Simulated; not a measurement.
# What a trial cell of SnF₂ relaxes into

Method: DFT PBE, scalar-relativistic, plane waves, PAW. Cutoff 420 eV, Γ-centred k mesh, Gaussian smearing, no spin polarisation in the final step.

The start puts SnF₂ on the anatase structure type (I4_1/amd, No. 141), with Sn in place of Ti, F in place of O, at a guessed volume.

```
CELL_PARAMETERS angstrom
-2.21756 2.21756 5.57408
2.21756 -2.21756 5.57408
2.21756 2.21756 -5.57408
ATOMIC_POSITIONS crystal
Sn 0.00000 0.00000 0.00000
Sn 0.75000 0.25000 0.50000
F 0.20660 0.20660 0.00000
F 0.95660 0.45660 0.50000
F 0.54340 0.04340 0.50000
F 0.79340 0.79340 0.00000
```

Cell and atoms relax at zero pressure; the relaxation can't lower the symmetry of the start. After a coarse first stage the cell is made exact in the group found at 0.06 Å.

The zero of energy is the elements' standard structures at the same level (F₂ as a molecule); no fitted shifts are applied.

Describe the relaxed structure.

It keeps I4_1/amd (No. 141). The result has the anatase structure. Conventional cell: a = 4.627 Å, c = 12.689 Å. Sn is coordinated by 6 F at 2.41–2.50 Å; around F lie 3 Sn at 2.41–2.50 Å and 2 F at 2.95 Å.

```
Sn F
1.0
    -2.31368    2.31368    6.34474
     2.31368   -2.31368    6.34474
     2.31368    2.31368   -6.34474
Sn F
2 4
Direct
  0.00000 0.00000 0.00000
  0.75000 0.25000 0.50000
  0.19718 0.19718 0.00000
  0.94718 0.44718 0.50000
  0.55282 0.05282 0.50000
  0.80282 0.80282 0.00000
```

What are its volume, energy, density and gap?

The volume per atom is 22.64 Å³. The density is 3.83 g/cm³. The energy over the elements is -2.163 eV/atom and the gap on the 8×8×8 mesh is 3.06 eV.

The final run used a 8×8×8 mesh on its 6-atom cell and 0.02 eV smearing. Symmetry constrained the relaxation, so the result can be a saddle point.

Cost: 3 runs of about 3.8 core-minutes in all, on AMD EPYC 7R43 (Zen 3) (shared hosts).